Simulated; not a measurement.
# Is this SbP stable against decomposition?

Theory: DFT PBE, scalar-relativistic, plane waves, PAW. Settings: cutoff 420 eV, Γ-centred meshes spaced at most about 0.3 Å⁻¹, and about 0.25 Å⁻¹ or finer for metals (2π included), Gaussian smearing. No spin polarisation.

Energies over the elements count from the elements' standard structures at the same level, with no fitted energy shifts. The references include black phosphorus.

Temperature and zero-point effects are left out. These runs have no spin–orbit coupling, which can matter for Sb. The reference form of P is held partly by dispersion forces, which this level lacks.

The competitors are the elements and 1 reference phase of this chemical system (from databases or known types: SbP), relaxed at the same level; other known phases may be missing.

The candidate was reached from: CrAs type. Only a and b repeat, and vacuum parts the sheet from its images along c.

```cif
data_structure
_symmetry_space_group_name_H-M 'P 1'
_symmetry_Int_Tables_number 1
_cell_length_a 4.6888
_cell_length_b 4.6888
_cell_length_c 28.8442
_cell_angle_alpha 90.000
_cell_angle_beta 90.000
_cell_angle_gamma 90.000
_cell_volume 634.13
loop_
_atom_site_label
_atom_site_type_symbol
_atom_site_fract_x
_atom_site_fract_y
_atom_site_fract_z
_atom_site_occupancy
Sb1 Sb 0.00000 0.50000 0.33943 1
Sb2 Sb 0.50000 0.00000 0.24994 1
P1 P 0.00000 0.00000 0.29469 1
P2 P 0.50000 0.50000 0.29469 1
```

**Question.** Into what would it decompose?

**Answer.** Its formation energy is 0.281 eV/atom. The lowest competing mixture at this composition is this:

| phase | space group | source | share of atoms | ΔE_f (eV/atom) |
| --- | --- | --- | --- | --- |
| Sb | - | element | 0.5000 | -0.0015 |
| P | - | element | 0.5000 | -0.0005 |

The lowest database cells of Sb (-0.0015) and P (-0.0005) lie slightly below the reference, hence the non-zero entries.

The mixture lies at -0.001 eV/atom, and the candidate lies 0.28 eV/atom above it. The rivals are bulk phases, so the margin includes the cost of making a free sheet.
